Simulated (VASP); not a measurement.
# Ga₁₄N₁₃: formation energy: Ga on N

Ga₁₄N₁₃, defect, 54 atoms in the cell. PBE, supercell with a point defect; PAW potentials Ga_d, N (PBE set).

Defect: Ga on N; Atoms relaxed: yes.

## Input

INCAR.step1:
```
  PREC = Accurate
  ENCUT = 600
  EDIFF = 1E-7
  ISMEAR = 0
  SIGMA = 0.05
  ALGO = Normal
  LREAL = F
  LASPH = T
  NELM = 100
  LWAVE = F
  LCHARG = F
  IBRION = 2
  NSW = 30
  ISIF = 3
  EDIFFG = -0.005
  KPAR = 4
```

INCAR.step2:
```
  PREC = Accurate
  ENCUT = 430
  EDIFF = 1E-6
  ISMEAR = 1
  SIGMA = 0.15
  ALGO = Normal
  LREAL = F
  LASPH = T
  NELM = 100
  LWAVE = F
  LCHARG = F
  IBRION = 2
  NSW = 25
  ISIF = 3
  EDIFFG = -0.01
  KPAR = 4
```

INCAR.step3, as INCAR.step2 but for:
```
- ENCUT = 430
- IBRION = 2
- NSW = 25
- ISIF = 3
- EDIFFG = -0.01
+ ENCUT = 500
```

INCAR.step4, as INCAR.step3 but for:
```
- ISMEAR = 1
- SIGMA = 0.15
- KPAR = 4
+ ISMEAR = 0
+ SIGMA = 0.02
+ IBRION = 2
+ NSW = 20
+ EDIFFG = -0.02
```

INCAR.step5:
```
  PREC = Accurate
  ENCUT = 500
  EDIFF = 1E-6
  ISMEAR = 0
  SIGMA = 0.05
  ALGO = Normal
  LREAL = Auto
  LASPH = T
  NELM = 100
  LWAVE = F
  LCHARG = F
  ISYM = 2
  KPAR = 2
  NCORE = 2
```

INCAR.step6, as INCAR.step5 but for:
```
- EDIFF = 1E-6
- ISYM = 2
+ EDIFF = 1E-5
+ ISYM = 0
+ IBRION = 2
+ NSW = 60
+ EDIFFG = -0.03
+ POTIM = 0.4
```

KPOINTS.step1:
```
k-points
0
Gamma
  9 9 9
```

KPOINTS.step2:
```
k-points
0
Gamma
  9 9 7
```

KPOINTS.step4:
```
k-points
0
Gamma
  1 1 1
```

KPOINTS.step5:
```
k-points
0
Gamma
  2 2 2
```

POSCAR.step1:
```
GaN
1.0
    0.0000000000      2.2535006100      2.2535006100
    2.2535006100      0.0000000000      2.2535006100
    2.2535006100      2.2535006100      0.0000000000
Ga N
1 1
Direct
    0.0000000000      0.0000000000      0.0000000000
    0.7500000000      0.7500000000      0.7500000000
```

POSCAR.step2:
```
Ga
1.0
    2.2615000000     -3.8305000000      0.0000000000
    2.2615000000      3.8305000000      0.0000000000
    0.0000000000      0.0000000000      4.5240000000
Ga
4
Direct
    0.3451000000      0.6549000000      0.4190000000
    0.1549000000      0.8451000000      0.9190000000
    0.6549000000      0.3451000000      0.5810000000
    0.8451000000      0.1549000000      0.0810000000
```

POSCAR.step3:
```
Ga
1.0
    2.3056431362     -3.8705073051      0.0000000000
    2.3056431362      3.8705073051      0.0000000000
    0.0000000000      0.0000000000      4.5353804057
Ga
4
Direct
    0.3442720810      0.6557279190      0.4169222790
    0.1557279190      0.8442720810      0.9169222790
    0.6557279190      0.3442720810      0.5830777210
    0.8442720810      0.1557279190      0.0830777210
```

POSCAR.step4:
```
N
1.0
    9.0000000000      0.0000000000      0.0000000000
    0.0000000000      9.5000000000      0.0000000000
    0.0000000000      0.0000000000     10.0000000000
N
2
Direct
    0.5000000000      0.5000000000      0.4445000000
    0.5000000000      0.5000000000      0.5555000000
```

POSCAR.step5:
```
GaN
1.0
    0.0000000000      6.8222757068      6.8222757068
    6.8222757068      0.0000000000      6.8222757068
    6.8222757068      6.8222757068      0.0000000000
Ga N
27 27
Direct
    0.0000000000      0.0000000000      0.0000000000
    0.0000000000      0.0000000000      0.3333333330
    0.0000000000      0.0000000000      0.6666666670
    0.0000000000      0.3333333330      0.0000000000
    0.0000000000      0.3333333330      0.3333333330
    0.0000000000      0.3333333330      0.6666666670
    0.0000000000      0.6666666670      0.0000000000
    0.0000000000      0.6666666670      0.3333333330
    0.0000000000      0.6666666670      0.6666666670
    0.3333333330      0.0000000000      0.0000000000
    0.3333333330      0.0000000000      0.3333333330
    0.3333333330      0.0000000000      0.6666666670
    0.3333333330      0.3333333330      0.0000000000
    0.3333333330      0.3333333330      0.3333333330
    0.3333333330      0.3333333330      0.6666666670
    0.3333333330      0.6666666670      0.0000000000
    0.3333333330      0.6666666670      0.3333333330
    0.3333333330      0.6666666670      0.6666666670
    0.6666666670      0.0000000000      0.0000000000
    0.6666666670      0.0000000000      0.3333333330
    0.6666666670      0.0000000000      0.6666666670
    0.6666666670      0.3333333330      0.0000000000
    0.6666666670      0.3333333330      0.3333333330
    0.6666666670      0.3333333330      0.6666666670
    0.6666666670      0.6666666670      0.0000000000
    0.6666666670      0.6666666670      0.3333333330
    0.6666666670      0.6666666670      0.6666666670
    0.2500000000      0.2500000000      0.2500000000
    0.2500000000      0.2500000000      0.5833333330
    0.2500000000      0.2500000000      0.9166666670
    0.2500000000      0.5833333330      0.2500000000
    0.2500000000      0.5833333330      0.5833333330
    0.2500000000      0.5833333330      0.9166666670
    0.2500000000      0.9166666670      0.2500000000
    0.2500000000      0.9166666670      0.5833333330
    0.2500000000      0.9166666670      0.9166666670
    0.5833333330      0.2500000000      0.2500000000
    0.5833333330      0.2500000000      0.5833333330
    0.5833333330      0.2500000000      0.9166666670
    0.5833333330      0.5833333330      0.2500000000
    0.5833333330      0.5833333330      0.5833333330
    0.5833333330      0.5833333330      0.9166666670
    0.5833333330      0.9166666670      0.2500000000
    0.5833333330      0.9166666670      0.5833333330
    0.5833333330      0.9166666670      0.9166666670
    0.9166666670      0.2500000000      0.2500000000
    0.9166666670      0.2500000000      0.5833333330
    0.9166666670      0.2500000000      0.9166666670
    0.9166666670      0.5833333330      0.2500000000
    0.9166666670      0.5833333330      0.5833333330
    0.9166666670      0.5833333330      0.9166666670
    0.9166666670      0.9166666670      0.2500000000
    0.9166666670      0.9166666670      0.5833333330
    0.9166666670      0.9166666670      0.9166666670
```

POSCAR.step6:
```
Ga14N13
1.0
    0.0000000000      6.8222757068      6.8222757068
    6.8222757068      0.0000000000      6.8222757068
    6.8222757068      6.8222757068      0.0000000000
Ga N
28 26
Direct
    0.0000000000      0.0000000000      0.0000000000
    0.0000000000      0.0000000000      0.3333333330
    0.0000000000      0.0000000000      0.6666666670
    0.0000000000      0.3333333330      0.0000000000
    0.0011213270      0.3359644200      0.3314351400
    0.0000000000      0.3333333330      0.6666666670
    0.0000000000      0.6666666670      0.0000000000
    0.0000000000      0.6666666670      0.3333333330
    0.0000000000      0.6666666670      0.6666666670
    0.3333333330      0.0000000000      0.0000000000
    0.3325198220      0.0029389020      0.3310100620
    0.3333333330      0.0000000000      0.6666666670
    0.3302258660      0.3323219410      0.0086627990
    0.3353414610      0.3315743890      0.3276753970
    0.3333333330      0.3333333330      0.6666666670
    0.3333333330      0.6666666670      0.0000000000
    0.3333333330      0.6666666670      0.3333333330
    0.3333333330      0.6666666670      0.6666666670
    0.6666666670      0.0000000000      0.0000000000
    0.6666666670      0.0000000000      0.3333333330
    0.6666666670      0.0000000000      0.6666666670
    0.6666666670      0.3333333330      0.0000000000
    0.6666666670      0.3333333330      0.3333333330
    0.6666666670      0.3333333330      0.6666666670
    0.6666666670      0.6666666670      0.0000000000
    0.6666666670      0.6666666670      0.3333333330
    0.6666666670      0.6666666670      0.6666666670
    0.2481677670      0.2496335530      0.2532980200
    0.2525211530      0.2401792300      0.5795222880
    0.2496188950      0.2485195560      0.9138523560
    0.2514731150      0.5811126670      0.2546392140
    0.2500000000      0.5833333330      0.5833333330
    0.2450749570      0.5903251350      0.9176927170
    0.2454560620      0.9168572190      0.2551009370
    0.2520081280      0.9159484310      0.5786428160
    0.2500000000      0.9166666670      0.9166666670
    0.5852095400      0.2471856900      0.2468925330
    0.5833333330      0.2500000000      0.5833333330
    0.5834212810      0.2519934700      0.9178392960
    0.5833333330      0.5833333330      0.2500000000
    0.5833333330      0.5833333330      0.5833333330
    0.5833333330      0.5833333330      0.9166666670
    0.5871736940      0.9174288760      0.2453974300
    0.5833333330      0.9166666670      0.5833333330
    0.5833333330      0.9166666670      0.9166666670
    0.9130388450      0.2625104880      0.2462402570
    0.9157945240      0.2524258770      0.5887933880
    0.9166666670      0.2500000000      0.9166666670
    0.9276087630      0.5838830030      0.2476034390
    0.9166666670      0.5833333330      0.5833333330
    0.9166666670      0.5833333330      0.9166666670
    0.9166666670      0.9166666670      0.2500000000
    0.9166666670      0.9166666670      0.5833333330
    0.9166666670      0.9166666670      0.9166666670
```

Commands (each step's output is kept before the next begins):
```
cat potpaw_PBE.64/Ga_d/POTCAR potpaw_PBE.64/N/POTCAR > POTCAR
cp INCAR.step1 INCAR
cp KPOINTS.step1 KPOINTS
cp POSCAR.step1 POSCAR
mpirun -np 4 vasp_std > vasp.out
cat potpaw_PBE.64/Ga_d/POTCAR > POTCAR
rm WAVECAR CHG
cp INCAR.step2 INCAR
cp KPOINTS.step2 KPOINTS
cp POSCAR.step2 POSCAR
mpirun -np 4 vasp_std > vasp.out
rm WAVECAR CHG
cp INCAR.step3 INCAR
cp POSCAR.step3 POSCAR
mpirun -np 4 vasp_std > vasp.out
cat potpaw_PBE.64/N/POTCAR > POTCAR
rm WAVECAR CHG
cp INCAR.step4 INCAR
cp KPOINTS.step4 KPOINTS
cp POSCAR.step4 POSCAR
mpirun -np 4 vasp_gam > vasp.out
cat potpaw_PBE.64/Ga_d/POTCAR potpaw_PBE.64/N/POTCAR > POTCAR
rm WAVECAR CHG
cp INCAR.step5 INCAR
cp KPOINTS.step5 KPOINTS
cp POSCAR.step5 POSCAR
mpirun -np 4 vasp_std > vasp.out
rm WAVECAR CHG
cp INCAR.step6 INCAR
cp POSCAR.step6 POSCAR
mpirun -np 4 vasp_std > vasp.out
```

## Result

- Formation energy (eV): 5.86
- Host's energy of formation (eV/atom): -0.459
- Pressure added in the cell (GPa): 5.7

Formation energy by chemical limit:

| Limit | eV |
|---|---|
| Ga-rich | 5.86 |
| N-rich | 7.70 |

Elements' reference energies:

| Element | eV/atom |
|---|---|
| Ga | -2.907 |
| N | -8.325 |

Supercell on the primitive cell's vectors: (3 0 0), (0 3 0), (0 0 3).

Limits: PBE's gap of the host is below the measured one, so levels near the band edges can shift or sink into the bands; one value given alone is for the Ga-rich limit; the run has no spin, so unpaired electrons weren't tried.

VASP 6.6.1 took 11103 s on 4 cores (Intel Xeon Platinum 8488C (Sapphire Rapids)), a shared host.
